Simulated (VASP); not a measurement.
# CaO in VASP: relaxation of the atoms with PBE

Aim: the relaxation of the atoms of CaO with PBE.

All numbers are computed with VASP 6.6.1; they aren't measurements. Logs are shortened: lines on timing, memory, paths and dates and some standing lists are left out, and cuts for length are marked.

### 1 The slab as given

The cell holds a slab with vacuum, 12 atoms: a = 3.421 Å, b = 3.421 Å, c = 26.095 Å, α = 90.00°, β = 90.00°, γ = 90.00°.

The cell was built by a generator and needn't be a form met in nature.

### 2 Relaxation of the atoms, PBE

Input file INCAR:

```
SYSTEM = CaO
  ALGO = Normal
  DIPOL = 0.5 0.5 0.500
  EDIFF = 1E-7
  EDIFFG = -0.01
  ENCUT = 520
  GGA = PE
  IBRION = 2
  IDIPOL = 3
  ISIF = 2
  ISMEAR = 0
  KPAR = 8
  LASPH = .True.
  LCHARG = .False.
  LDIPOL = .True.
  LREAL = .False.
  LWAVE = .False.
  NELM = 120
  NSW = 90
  PREC = Accurate
  SIGMA = 0.03
```

Input file KPOINTS:

```
k-points
0
Gamma
  8 8 1
  0 0 0
```

Input file POSCAR:

```
CaO
1.0
    3.4209260200      0.0000000000      0.0000000000
    0.0000000000      3.4209260200      0.0000000000
    0.0000000000      0.0000000000     26.0948000000
Ca O
6 6
Direct
    0.0000000000      0.0000000000      0.2682526800
    0.5000000000      0.5000000000      0.3609516100
    0.0000000000      0.0000000000      0.4536505400
    0.5000000000      0.5000000000      0.5463494600
    0.0000000000      0.0000000000      0.6390483900
    0.5000000000      0.5000000000      0.7317473200
    0.5000000000      0.5000000000      0.2682526800
    0.0000000000      0.0000000000      0.3609516100
    0.5000000000      0.5000000000      0.4536505400
    0.0000000000      0.0000000000      0.5463494600
    0.5000000000      0.5000000000      0.6390483900
    0.0000000000      0.0000000000      0.7317473200
```

Potentials or basis: VASP PAW PBE potentials, release 64 (Ca_sv, O).

Run with:

```
cat potpaw_PBE.64/Ca_sv/POTCAR potpaw_PBE.64/O/POTCAR > POTCAR
mpirun -np 8 vasp_std > vasp.out
```

OUTCAR:

```text
SYSTEM = CaO
   EDIFF = 1E-7
   EDIFFG = -0.01
   ENCUT = 520
   GGA = PE
   IBRION = 2
   ISIF = 2
   ISMEAR = 0
   LASPH = .True.
   LREAL = .False.
   NELM = 120
   NSW = 90
   PREC = Accurate

 ion  position               nearest neighbor table
   1  0.000  0.000  0.268-   7 2.42   7 2.42   7 2.42   7 2.42   8 2.42
   2  0.500  0.500  0.361-   8 2.42   8 2.42   8 2.42   8 2.42   9 2.42   7 2.42
   3  0.000  0.000  0.454-  10 2.42   9 2.42   9 2.42   9 2.42   9 2.42   8 2.42
   4  0.500  0.500  0.546-   9 2.42  10 2.42  10 2.42  10 2.42  10 2.42  11 2.42
   5  0.000  0.000  0.639-  11 2.42  11 2.42  11 2.42  11 2.42  12 2.42  10 2.42
   6  0.500  0.500  0.732-  12 2.42  12 2.42  12 2.42  12 2.42  11 2.42
   7  0.500  0.500  0.268-   1 2.42   1 2.42   1 2.42   1 2.42   2 2.42
   8  0.000  0.000  0.361-   2 2.42   2 2.42   2 2.42   2 2.42   3 2.42   1 2.42
   9  0.500  0.500  0.454-   4 2.42   3 2.42   3 2.42   3 2.42   3 2.42   2 2.42
  10  0.000  0.000  0.546-   3 2.42   4 2.42   4 2.42   4 2.42   4 2.42   5 2.42
  11  0.500  0.500  0.639-   5 2.42   5 2.42   5 2.42   5 2.42   6 2.42   4 2.42
  12  0.000  0.000  0.732-   6 2.42   6 2.42   6 2.42   6 2.42   5 2.42

  LATTYP: Found a simple tetragonal cell.
 ALAT       =     3.4209260200
 C/A-ratio  =     7.6279930777

  Lattice vectors:

 A1 = (   3.4209260200,   0.0000000000,   0.0000000000)
 A2 = (   0.0000000000,   3.4209260200,   0.0000000000)
 A3 = (   0.0000000000,   0.0000000000,  26.0948000000)

Analysis of symmetry for initial positions (statically):
=====================================================================
 Subroutine PRICEL returns:
 Original cell was already a primitive cell.

 Routine SETGRP: Setting up the symmetry group for a
 simple tetragonal supercell.

 Subroutine GETGRP returns: Found 16 space group operations
 (whereof  8 operations were pure point group operations)
 out of a pool of 16 trial point group operations.

The static configuration has the point symmetry C_4v.
 The point group associated with its full space group is D_4h.

Analysis of symmetry for dynamics (positions and initial velocities):
=====================================================================
 Subroutine PRICEL returns:
 Original cell was already a primitive cell.

 Routine SETGRP: Setting up the symmetry group for a
 simple tetragonal supercell.

 Subroutine GETGRP returns: Found 16 space group operations
[... 159 lines left out ...]
  ---------------------------------------------------
  ext. energy  EPLUGINS =         0.00000000
  ---------------------------------------------------
  free energy    TOTEN  =       -75.88767260 eV

  energy without entropy =      -75.88767260  energy(sigma->0) =      -75.88767260

------------------------ aborting loop because EDIFF is reached ----------------------------------------

  FORCE on cell =-STRESS in cart. coord.  units (eV):
  Direction    XX          YY          ZZ          XY          YZ          ZX
  --------------------------------------------------------------------------------------
  -------------------------------------------------------------------------------------
  Total       -3.1060669     -3.1060669     -1.1410536      0.0000000      0.0000000      0.0000000
  in kB      -16.2959636    -16.2959636     -5.9865319      0.0000000      0.0000000      0.0000000
  external PRESSURE =     -12.8594863 kB  Pullay stress =       0.0000000 kB
[... 119 lines left out ...]
  FREE ENERGIE OF THE ION-ELECTRON SYSTEM (eV)
  ---------------------------------------------------
  free  energy   TOTEN  =       -75.8992314923 eV

  energy  without entropy=      -75.8992314923  energy(sigma->0) =      -75.89923149

[... ionic steps 4 to 13 ...]

--------------------------------------- Ionic step       14  -------------------------------------------

 number of electron      95.9999985 magnetization

------------------------ aborting loop because EDIFF is reached ----------------------------------------
[... 35 lines left out ...]
  FREE ENERGIE OF THE ION-ELECTRON SYSTEM (eV)
  ---------------------------------------------------
  free  energy   TOTEN  =       -75.9011406037 eV

  energy  without entropy=      -75.9011406037  energy(sigma->0) =      -75.90114060

 dipolmoment           0.000000      0.000000      0.000000 electrons x Angstroem

--------------------------------------- Ionic step       15  -------------------------------------------

 number of electron      95.9999983 magnetization

------------------------ aborting loop because EDIFF is reached ----------------------------------------
[... 41 lines left out ...]
--------------------------------------- Ionic step       16  -------------------------------------------

 number of electron      95.9999983 magnetization

 dipolmoment           0.000000      0.000000     -0.000000 electrons x Angstroem

 Free energy of the ion-electron system (eV)
  ---------------------------------------------------
  ext. energy  EPLUGINS =         0.00000000
  ---------------------------------------------------
  free energy    TOTEN  =       -75.90118534 eV

  energy without entropy =      -75.90118534  energy(sigma->0) =      -75.90118534

 E-fermi :  -0.2739     XC(G=0):  -6.3073

 val. band max:       -0.4876463585   @ k =   0.0000   0.0000   0.0000
 cond. band min:       2.4477824454   @ k =   0.0000   0.0000   0.0000
 fundamental gap:      2.9354288039
 Fermi energy:        -0.2739359161

 k-point     1 :       0.0000    0.0000    0.0000
  band No.  band energies     occupation
      1     -38.6502      2.00000
      2     -38.6502      2.00000
      3     -38.3446      2.00000
      4     -38.2868      2.00000
      5     -38.1672      2.00000
      6     -38.1646      2.00000
[... 889 lines left out ...]
     56       5.8545      0.00000
     57       6.5626      0.00000

------------------------ aborting loop because EDIFF is reached ----------------------------------------

 vacuum level on the upper side and lower side of the slab       (xc-potential included)        -0.114        -0.114

  FORCE on cell =-STRESS in cart. coord.  units (eV):
  Direction    XX          YY          ZZ          XY          YZ          ZX
  --------------------------------------------------------------------------------------
  -------------------------------------------------------------------------------------
  Total       -2.7841404     -2.7841404     -0.2009936      0.0000000      0.0000000      0.0000000
  in kB      -14.6069782    -14.6069782     -1.0545119      0.0000000      0.0000000      0.0000000
  external PRESSURE =     -10.0894895 kB  Pullay stress =       0.0000000 kB
[... 27 lines left out ...]
  FREE ENERGIE OF THE ION-ELECTRON SYSTEM (eV)
  ---------------------------------------------------
  free  energy   TOTEN  =       -75.9011853439 eV

  energy  without entropy=      -75.9011853439  energy(sigma->0) =      -75.90118534

 reached required accuracy - stopping structural energy minimisation

 vacuum level on the upper side and lower side of the slab         3.448         3.448
```

OSZICAR:

```text
N       E                     dE             d eps       ncg     rms          rms(c)
DAV:   1     0.112614522176E+04    0.11261E+04   -0.49681E+04  1838   0.159E+03
DAV:   2     0.199103707170E+02   -0.11062E+04   -0.10833E+04  2186   0.476E+02
DAV:   3    -0.813059413181E+02   -0.10122E+03   -0.10046E+03  2297   0.131E+02
[... 199 lines left out ...]
DAV:   1    -0.759011576493E+02    0.24879E-04   -0.13314E-02  1778   0.621E-01    0.259E-02
DAV:   2    -0.759011858154E+02   -0.28166E-04   -0.36907E-04  1866   0.106E-01    0.114E-02
DAV:   3    -0.759011856015E+02    0.21389E-06   -0.13386E-05  2672   0.146E-02    0.541E-03
DAV:   4    -0.759011853819E+02    0.21965E-06   -0.29668E-06  2066   0.906E-03    0.231E-03
DAV:   5    -0.759011853439E+02    0.37977E-07   -0.49977E-07  1682   0.331E-03
  16 F= -.75901185E+02 E0= -.75901185E+02  d E =-.183723E-03
```

It took 7.2 min on 8 MPI ranks of Intel Xeon 6975P-C (Granite Rapids), shared host; peak memory 0.54 GiB.

Results:

- Free energy: -75.9012 eV
- Energy gained by relaxing: 1.1 meV/atom
- Ionic steps: 16
- Largest force after relaxing: 0.009 eV/Å
- Band gap on the k mesh: 2.94 eV, direct

Forces in eV/Å, atoms in the order of the input:
```
Ca   0.000  0.000  0.002
Ca   0.000  0.000 -0.009
Ca   0.000  0.000  0.004
Ca   0.000  0.000 -0.004
Ca   0.000  0.000  0.009
Ca   0.000  0.000 -0.002
O    0.000  0.000  0.001
O    0.000  0.000  0.005
O    0.000  0.000  0.001
O    0.000  0.000 -0.001
O    0.000  0.000 -0.005
O    0.000  0.000 -0.001
```

Step by step:
| step | energy change (eV) | largest force (eV/Å) | pressure (GPa) |
| --- | --- | --- | --- |
| 1 | 0.0000 | 0.1946 | -1.29 |
| 2 | -0.0061 | 0.1272 | -1.25 |
| 3 | -0.0116 | 0.0982 | -1.16 |
| 4 | -0.0127 | 0.0453 | -1.11 |
| 5 | -0.0128 | 0.0344 | -1.12 |
| 6 | -0.0130 | 0.0167 | -1.11 |
| 7 | -0.0130 | 0.0223 | -1.10 |
| 8 | -0.0130 | 0.0198 | -1.10 |
| 9 | -0.0131 | 0.0146 | -1.09 |
| 10 | -0.0132 | 0.0195 | -1.09 |
| 11 | -0.0133 | 0.0176 | -1.07 |
| 12 | -0.0133 | 0.0238 | -1.06 |
| 13 | -0.0134 | 0.0194 | -1.05 |
| 14 | -0.0135 | 0.0132 | -1.03 |
| 15 | -0.0135 | 0.0114 | -1.00 |
| 16 | -0.0135 | 0.0089 | -1.01 |

Final structure:
```
CELL_PARAMETERS angstrom
3.42093 0.00000 0.00000
0.00000 3.42093 0.00000
0.00000 0.00000 26.09480
ATOMIC_POSITIONS crystal
Ca 0.00000 0.00000 0.26931
Ca 0.50000 0.50000 0.36070
Ca 0.00000 0.00000 0.45356
Ca 0.50000 0.50000 0.54644
Ca 0.00000 0.00000 0.63930
Ca 0.50000 0.50000 0.73069
O 0.50000 0.50000 0.26998
O 0.00000 0.00000 0.36032
O 0.50000 0.50000 0.45374
O 0.00000 0.00000 0.54626
O 0.50000 0.50000 0.63968
O 0.00000 0.00000 0.73002
```

Levels at points of the mesh, in eV from the valence-band top:
| k point | band 46 | band 47 | band 48 | band 49 | band 50 | band 51 |
| --- | --- | --- | --- | --- | --- | --- |
| (0.00, 0.00, 0.00) | -0.01 | 0.00 | 0.00 | 2.94 | 3.02 | 3.60 |
| (0.50, 0.00, 0.00) | -0.95 | -0.76 | -0.76 | 5.31 | 5.31 | 5.89 |
| (0.50, 0.50, 0.00) | -0.50 | -0.30 | -0.30 | 3.75 | 3.75 | 4.40 |
